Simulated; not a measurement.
# LiCl: a single-point run

Wanted: a converged single-point run for LiCl, and a check of what comes out. The structure is shown as the input types it. The cell is built on a prototype (CsCl type) and needn't be the phase found in nature.

Program: an electronic-structure code. Level of theory: density functional or hybrid calculation with the settings of its input, plane waves (as first typed). These are calculated values, not measurements.

2 further runs of the same task are left out: 2 that didn't finish.

### 1 Starting point

It takes space group Pm-3m (No. 221, cubic). Conventional cell: a = 3.271 Å, b = 3.271 Å, c = 3.271 Å, α = 90.00°, β = 90.00°, γ = 90.00°. Li (site symmetry m-3m) is surrounded by 8 Cl at 2.83 Å. Around Cl (site symmetry m-3m) lie 8 Li at 2.83 Å.

Structure file:

```xyz
2
Lattice="3.2711 0.0000 0.0000 0.0000 3.2711 0.0000 0.0000 0.0000 3.2711" Properties=species:S:1:pos:R:3 pbc="T T T"
Li    0.0000    0.0000    0.0000
Cl    1.6356    1.6356    1.6356
```

### 2 Input and run

The input, input.yaml:

```yaml
crystal:
  lattice:
    - [3.271123576, 0.0, 0.0]
    - [0.0, 3.271123576, 0.0]
    - [0.0, 0.0, 3.271123576]
  atoms:
    - { symbol: Li, position: [0.0, 0.0, 0.0] }
    - { symbol: Cl, position: [0.5, 0.5, 0.5] }
kpoints:
  mp_grid: { grid: [6, 6, 6] }
hamiltonian:
  xc: pbe
scf:
  occupations: { method: fixed }
  n_extra_bands: 4
  mixing: { beta: 0.005 }
  max_iter: 71
output:
  forces: true
  stress: true
  eigenvalues: true
```

On the command line:

```sh
dft run input.yaml --threads 4 --pin off --max-ram 3686MiB --backend cpu --events-out ev --progress --plain --runs-dir out
```

Q: Will this input give a usable result? If not, why, and what should change?

The program finished normally. Convergence says nothing about whether the input makes sense.

Look at the input: scf.mixing.beta is 0.005. What could go wrong: mixing too weak. Here it converged all the same; such a setting changes the road, not the converged state.

To check: delete scf.mixing.beta (the default then holds).

Of two timed runs behind this (inputs of 2 atoms), the shorter needed 0.23 s of wall time and the longer 0.26 s, on 4 threads of Arm Neoverse V2. Of these: PBE single point, 0.23 s. The hosts were shared, and the program was a development build.
